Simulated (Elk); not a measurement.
**Eigenvalues along a path: a virtual crystal with nuclear charges 25.68**

```
cell (Å)
  -1.4120 1.4120 1.4120
  1.4120 -1.4120 1.4120
  1.4120 1.4120 -1.4120
atom  nuclear charge  fractional position
  1  25.68  0.0000 0.0000 0.0000
```

This is a prototype cell at a chosen volume, and whether it is the ground state is a separate question.

All numbers are PBE results (scalar-relativistic) from Elk 11.2.3 (with local patches), with a Γ-centred 19×19×19 k mesh, Fermi–Dirac smearing of 0.054 eV, R·Kmax = 7.5, lmax = 8, sphere radii Z=25.68 2.20 bohr, no spin polarisation. Methods: all-electron APW+lo with Dirac cores.

Fractional nuclear charges stand for the mean of neighbouring elements (virtual-crystal approximation).

Spin polarisation is left out, though a magnetic state may lie lower. Elk's basis wasn't converged run by run.

Path points, in fractions of the reciprocal vectors: Γ (0.000, 0.000, 0.000), H (0.500, -0.500, 0.500), N (0.000, 0.000, 0.500), P (0.250, 0.250, 0.250). The distance column jumps between branches of the path. Levels in eV from the Fermi level; bands 5 to 10, counted from the lowest band of the run. The gap is zero.

```
# k(1/Å) point b5 b6 b7 b8 b9 b10
0.000 Γ -8.59 -1.62 -1.62 -1.62 0.05 0.05
0.222 - -8.38 -1.61 -1.61 -1.56 -0.06 0.09
0.445 - -7.77 -1.62 -1.62 -1.38 -0.39 0.22
0.667 - -6.82 -1.58 -1.58 -1.09 -0.90 0.39
0.890 - -5.66 -1.54 -1.45 -1.45 -0.73 0.67
1.112 - -4.58 -2.23 -1.18 -1.18 -0.31 1.20
1.335 - -3.93 -2.91 -0.77 -0.77 0.11 2.32
1.557 - -3.83 -3.50 -0.23 -0.23 0.51 4.14
1.780 - -4.04 -3.96 0.37 0.37 0.82 6.44
2.002 - -4.26 -4.25 0.89 0.89 1.02 8.78
2.225 H -4.35 -4.35 1.09 1.09 1.09 10.03
2.450 - -4.25 -4.25 0.80 0.88 1.11 9.38
2.674 - -4.00 -3.96 0.06 0.30 1.15 7.97
2.899 - -3.76 -3.47 -0.82 -0.32 1.21 6.37
3.124 - -3.79 -2.79 -1.64 -0.60 1.28 4.75
3.349 - -4.14 -2.29 -1.91 -0.41 1.34 3.18
3.574 - -4.49 -2.72 -0.87 -0.11 1.38 1.70
3.798 N -4.63 -2.86 0.04 0.30 0.40 1.40
4.023 - -4.67 -2.80 -0.32 0.09 0.27 1.21
4.248 - -4.95 -2.64 -1.33 -0.05 0.23 0.72
4.473 - -5.74 -2.40 -1.83 -0.17 0.08 0.17
4.697 - -6.81 -2.12 -1.81 -0.58 -0.23 0.12
4.922 - -7.75 -1.86 -1.68 -1.13 -0.16 0.08
5.147 - -8.38 -1.69 -1.62 -1.49 -0.02 0.05
5.372 Γ -8.59 -1.62 -1.62 -1.62 0.05 0.05
5.598 - -8.37 -1.66 -1.66 -1.47 0.02 0.02
5.825 - -7.74 -1.83 -1.83 -1.03 -0.03 -0.03
6.052 - -6.76 -2.10 -2.10 -0.33 -0.04 -0.04
6.278 - -5.55 -2.43 -2.43 0.02 0.02 0.62
6.505 - -4.30 -2.72 -2.72 0.12 0.12 1.85
6.732 - -3.28 -2.90 -2.90 0.22 0.22 3.40
6.958 - -2.94 -2.94 -2.74 0.30 0.30 5.40
7.185 - -2.88 -2.88 -2.70 0.34 0.34 7.81
7.298 P -2.81 -2.81 -2.81 0.35 0.35 9.05
7.412 - -2.96 -2.74 -2.74 0.34 0.34 8.52
7.638 - -3.25 -2.61 -2.61 0.30 0.30 7.72
7.865 - -3.30 -2.59 -2.59 0.25 0.25 7.32
8.092 - -3.01 -2.75 -2.75 0.27 0.27 7.33
8.319 - -3.11 -3.11 -2.33 0.40 0.40 7.69
8.545 - -3.56 -3.56 -1.35 0.62 0.62 8.29
8.772 - -3.97 -3.97 -0.23 0.85 0.85 9.02
8.999 - -4.25 -4.25 0.72 1.03 1.03 9.71
9.225 H -4.35 -4.35 1.09 1.09 1.09 10.03
11.152 P -2.81 -2.81 -2.81 0.35 0.35 9.05
11.263 - -2.91 -2.87 -2.68 0.34 0.35 8.09
11.486 - -3.24 -3.00 -2.26 0.27 0.33 6.25
11.708 - -3.79 -2.98 -1.63 0.18 0.32 4.55
11.931 - -4.30 -2.92 -0.82 0.10 0.31 3.01
12.153 - -4.59 -2.87 0.05 0.12 0.30 1.71
12.265 N -4.63 -2.86 0.04 0.30 0.40 1.40
```

Timing: the Elk run behind this took 20 s of wall time on one thread of Arm Neoverse V1. Launch command: `OMP_NUM_THREADS=1 elk`. The host was shared with other jobs, which can slow a run.
